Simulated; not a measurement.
Level of theory: DFT PBE, scalar-relativistic, plane waves, PAW. All cells share a 420 eV cutoff and Γ-centred k meshes spaced at most about 0.3 Å⁻¹ (about 0.25 or finer for metals, 2π included). Cells run with spin keep no moment; the others have no spin polarisation.

Each guess is relaxed in cell and atoms at zero pressure, on a coarse mesh first where it starts far from rest and then on a converged one. The steps can't lower the symmetry of the start, but it can rise. Energies are static (0 K, no zero-point motion).

Two unrelaxed guesses for Al4Ir:

A.

```cif
data_structure
_symmetry_space_group_name_H-M 'P6_3mc'
_symmetry_Int_Tables_number 186
_cell_length_a 6.0033
_cell_length_b 6.0033
_cell_length_c 4.8788
_cell_angle_alpha 90.000
_cell_angle_beta 90.000
_cell_angle_gamma 120.000
_cell_volume 152.27
loop_
_atom_site_label
_atom_site_type_symbol
_atom_site_symmetry_multiplicity
_atom_site_Wyckoff_symbol
_atom_site_fract_x
_atom_site_fract_y
_atom_site_fract_z
_atom_site_occupancy
Al1 Al 6 c 0.52353 0.47647 0.58126 1
Al2 Al 2 b 0.33333 0.66667 0.75623 1
Ir1 Ir 2 b 0.33333 0.66667 0.33142 1
```

B.

```cif
data_structure
_symmetry_space_group_name_H-M 'Im-3m'
_symmetry_Int_Tables_number 229
_cell_length_a 5.2761
_cell_length_b 5.2761
_cell_length_c 5.2761
_cell_angle_alpha 90.000
_cell_angle_beta 90.000
_cell_angle_gamma 90.000
_cell_volume 146.88
loop_
_atom_site_label
_atom_site_type_symbol
_atom_site_symmetry_multiplicity
_atom_site_Wyckoff_symbol
_atom_site_fract_x
_atom_site_fract_y
_atom_site_fract_z
_atom_site_occupancy
Al1 Al 8 c 0.25000 0.25000 0.75000 1
Ir1 Ir 2 a 0.00000 0.00000 0.00000 1
```

Task: Do they relax into the same structure? If not, which is lower?

Result: No. B ends lower, by 95 meV/atom. A: P6_3mc at 15.2 Å³/atom → P6_3/mmc at 26.7 Å³/atom; B: Im-3m at 14.7 Å³/atom → Im-3m at 19.2 Å³/atom. Counting all near atoms (those within 1.25 times the shortest distance at each site; a plus sign parts nearer from farther groups; a slash parts the counts of unlike sites), the end of A has Al 6/8, Ir 8 and the end of B has Al 2+6, Ir 8. End of A. Conventional cell: a = 7.654 Å, c = 5.268 Å. Al on a site of symmetry 2/m is surrounded by 2 Ir at 2.57 Å and 4 Al at 2.57–2.63 Å; Al on a site of symmetry -6m2 is surrounded by 6 Al at 2.57 Å and 2 Ir at 2.63 Å; around Ir lie 8 Al at 2.57–2.63 Å. End of B. Conventional cell: a = 5.767 Å. Around Al lie 2 Ir at 2.50 Å and 6 Al at 2.88 Å; Ir has 8 Al at 2.50 Å.

Cells without such a test can be saddle points. Shaken at random and relaxed again, the end of A came back. Neither end is the lowest form computed: that has space group P4/mmm (No. 123) and lies 86 meV/atom below the better end. Spin–orbit coupling, which can matter for Ir, is left out. Some structure types and database cells were kept out of the candidates from the start, so a known form may be missing.
